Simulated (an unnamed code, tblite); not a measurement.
# SiF with GFN2-xTB from a Python script

These are simulated results from tblite 0.8.0, not measurements. The cell was built from a prototype and was relaxed with r2SCAN in plane waves (unnamed code). It may be hypothetical. It is a single sheet, repeated along a and b, with vacuum along c. All runs are without spin polarisation.

In-plane lattice: a = 3.928 Å, b = 3.928 Å, γ = 120.0°; thickness between the outer nuclei 3.93 Å. Si is surrounded by 1 F at 1.61 Å and 3 Si at 2.38 Å; F is surrounded by 1 Si at 1.61 Å.

tblite solves periodic systems at the zone centre alone, so the script builds a cluster of 3×3×1 conventional cells (36 atoms), which folds in a coarse mesh of k points.

The script, run.py:

```python
import json
from ase import Atoms
from ase.build import make_supercell
from ase.units import Bohr, GPa, Hartree
from tblite.interface import Calculator

atoms = Atoms(['Si', 'Si', 'F', 'F'],
              cell=[[3.927951, 0.0, -0.0], [-1.963975, 3.401705, 0.0], [-0.0, 0.0, 31.2512]],
              scaled_positions=[[0.333333, 0.666667, 0.331314], [0.666667, 0.333333, 0.308661], [0.333333, 0.666667, 0.382815], [0.666667, 0.333333, 0.25716]],
              pbc=True)
cluster = make_supercell(atoms, [[3, 0, 0], [0, 3, 0], [0, 0, 1]])
calc = Calculator('GFN2-xTB', cluster.numbers, cluster.positions / Bohr, lattice=cluster.cell[:] / Bohr, periodic=cluster.pbc)
calc.set('temperature', 0.02 / Hartree)
calc.set('max-iter', 150)
res = calc.singlepoint()
levels = res.get('orbital-energies') * Hartree
nv = round(res.get('orbital-occupations').sum() / 2)
cells = len(cluster) // len(atoms)
out = {'energy_per_cell': res.get('energy') * Hartree / cells, 'homo': levels[nv - 1], 'lumo': levels[nv],
       'stress': (-res.get('virial') * Hartree / cluster.get_volume() / GPa).tolist(), 'charges': res.get('charges')[:len(atoms)].tolist(), 'electrons': 2 * nv / cells}
json.dump(out, open('results.json', 'w'))
for key, value in out.items():
    print(key, value)
```

Command: `python run.py`.

The log:

```
------------------------------------------------------------
  cycle        total energy    energy error   density error
------------------------------------------------------------
      1     -116.4232976531  -1.1675240E+02   4.1634635E-01
      2     -117.2311066098  -8.0780896E-01   1.2354486E-01
      3     -117.2402131036  -9.1064937E-03   6.3117698E-02
      4     -117.2414434301  -1.2303265E-03   1.0500918E-02
      5     -117.2410521853   3.9124480E-04   8.5723224E-03
      6     -117.2415903659  -5.3818063E-04   1.4091681E-03
      7     -117.2415902280   1.3786355E-07   1.4392324E-03
      8     -117.2415919713  -1.7432750E-06   2.1329368E-04
      9     -117.2415919968  -2.5513515E-08   5.0244135E-05
     10     -117.2415919996  -2.7839491E-09   2.6900295E-05
     11     -117.2415920023  -2.7080205E-09   5.0379262E-07
------------------------------------------------------------

energy_per_cell -354.47846867628965
homo -9.556537783699905
lumo -8.020673183203304
stress [[0.22411266881571817, -1.3424902188842248e-06, 7.954723999751891e-06], [-1.3424902189302772e-06, 0.22411376459525606, -5.0251039698387e-06], [7.954723999758615e-06, -5.025103969771709e-06, 0.12372932268574294]]
charges [0.31391460081732186, 0.3139146008121393, -0.31391399832354083, -0.3139139983228336]
electrons 22.0
```

The cycle table is in hartree for the whole cluster, and the lines after it are in eV (the energy for one cell). The printed stress is in GPa and positive in compression, and the pressure is its mean diagonal, here averaged over the vacuum too.

GFN2-xTB gives a gap of 1.54 eV. On the same cell, plane-wave PBE (unnamed code, 12×12×1 k points and the special points) gives a gap of 0.60 eV and r2SCAN a gap of 0.83 eV; on shared hosts these took about 19 and 54 core-seconds on the 4-atom cell. Semilocal gaps usually lie below measured ones. xTB was fitted to molecules, so gaps, charges and pressures of solids can be far off, and the gap also depends on the size of the cluster.

xTB was fitted mostly to molecules, and a small cluster samples few k points, so gaps, pressures and kinks along a curve can be far from a solid's.
